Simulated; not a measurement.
Here is an unrelaxed guess for SiN.

Only a and b repeat, and vacuum parts the sheet from its images along c.

```
Si N
1.0
     3.12574    0.00000    0.00000
    -1.56287    2.70697    0.00000
     0.00000    0.00000   17.00000
Si N
2 2
Direct
  0.33333 0.66667 0.45168
  0.66667 0.33333 0.54832
  0.66667 0.33333 0.41540
  0.33333 0.66667 0.58460
```

Computed with DFT PBE, scalar-relativistic, plane waves, PAW. Settings: cutoff 420 eV, Γ-centred mesh 6×6×1 on the computed 4-atom cell, Gaussian smearing of 0.10 eV; no spin polarisation.

Energies over the elements count from the elements' standard structures at the same level (N₂ as a molecule), with no fitted energy shifts.

Q: What does a single point on this coarse mesh give?

A: The largest force is 2.58 eV/Å, and the energy is +0.61 eV/atom against the elements. The shortest distance is 1.91 Å.

Q: How much does it gain on relaxing, and where does it end?

A: Relaxing gains about 0.80 eV/atom (the start's value is from the coarse mesh, so the gain is rough) in 19 ionic steps and ends at −0.18 eV/atom on the finer mesh. The symmetry stays p-3m1 (No. 72). The area per atom shrinks by 17.1 %, from 2.1 to 1.8 Å². The shortest distance goes from 1.91 Å (Si–N) to 1.76 Å (Si–N). In-plane cell: a = 2.846 Å, b = 2.846 Å, γ = 120.0°, thickness 4.09 Å between the outermost nuclei. Si at height 0.62 Å has 3 N at 1.76 Å; N at height 0.00 Å has 3 Si at 1.76 Å.

The last run used an 18×18×1 mesh for its 4-atom cell and Gaussian smearing of 0.10 eV. The relaxation can't lower the symmetry of the start. A structure relaxed within its symmetry needn't be a true minimum.

Wall time of the runs with 4 atoms in the input, where recorded: PBE single point (3 runs), 2.3 to 8.6 s each; PBE cell relaxation (3 runs), 26 to 70 s each. They ran on one thread of Arm Neoverse V1. Launch command: `dft run input.yaml --threads 1 --pin off --max-ram 2048MiB --backend cpu --events-out ev --progress --plain --runs-dir out`. The times give a sense of scale, and aren't a controlled comparison. The hosts were shared with other jobs. The program was a development build.
